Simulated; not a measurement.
Method: DFT PBE, scalar-relativistic, plane waves, PAW. All cells share a 420 eV cutoff and Γ-centred k meshes spaced at most about 0.3 Å⁻¹ (about 0.25 or finer for metals, 2π included). No spin polarisation.

Each guess is relaxed in cell and atoms at zero pressure, on a coarse mesh first where it starts far from rest and then on a converged one. The steps can't lower the symmetry of the start, but it can rise. Energies are static (0 K, no zero-point motion).

Two unrelaxed guesses for SiSn2:

A.

Space group P-6m2 (No. 187). a = 3.246 Å, b = 3.246 Å, c = 15.640 Å, α = 90.00°, β = 90.00°, γ = 120.00°
| atom | site | symmetry | x | y | z |
| --- | --- | --- | --- | --- | --- |
| Si | 2g | 3m. | 0.0000 | 0.0000 | 0.8333 |
| Sn | 1b | -6m2 | 0.0000 | 0.0000 | 0.5000 |
| Sn | 1c | -6m2 | 0.3333 | 0.6667 | 0.0000 |
| Sn | 2h | 3m. | 0.3333 | 0.6667 | 0.3333 |

B.

Space group P6_3/mmc (No. 194). a = 3.263 Å, b = 3.263 Å, c = 15.476 Å, α = 90.00°, β = 90.00°, γ = 120.00°
```csv
atom,site,symmetry,x,y,z
Si,2d,-6m2,0.3333,0.6667,0.7500
Sn,4f,3m.,0.3333,0.6667,0.0833
```

Question: Where do they end, and which end is lower?

Answer: B ends lower, by 139 meV/atom. A: P-6m2 at 23.8 Å³/atom → P-6m2 at 23.9 Å³/atom; B: P6_3/mmc at 23.8 Å³/atom → P6_3/mmc (2H molybdenite type) at 26.6 Å³/atom. Counting Si atoms around Sn (those within 1.25 times the shortest such distance or 1.15 times the sum of covalent radii; the shortest distance is added where it is long for a bond; a slash parts the counts of unlike sites), the end of A has Sn 3 from 3.0 Å/6 from 3.1 Å/2+12 from 5.3 Å and the end of B has Sn 3. End of A. Conventional cell: a = 3.271 Å, c = 15.488 Å. Around Si lie 6 Sn at 3.02–3.09 Å and 6 Si at 3.27 Å; Sn on a site of symmetry -6m2 has 6 Sn at 3.27 Å and 6 Sn at 3.49 Å; Sn on a second site of symmetry -6m2 has 6 Si at 3.09 Å and 6 Sn at 3.27 Å; 1 more site not described. End of B. Conventional cell: a = 3.936 Å, c = 11.897 Å. Si is surrounded by 6 Sn at 2.79 Å; Sn is surrounded by 3 Si at 2.79 Å.

Ends held by symmetry can be saddle points. Neither end is the lowest form computed: that has Si and Sn ordered on diamond sites, space group P-3m1 (No. 164) and lies 122 meV/atom below the better end. Even the lowest of the cells shown lies +0.24 eV/atom against the elements. No dispersion correction is applied, so the spacing and binding between layers, chains or molecules are poorly described (P6_3/mmc), and this can change margins and order among such cells. Some types were kept out of the candidates beforehand, so the set may lack a known form.
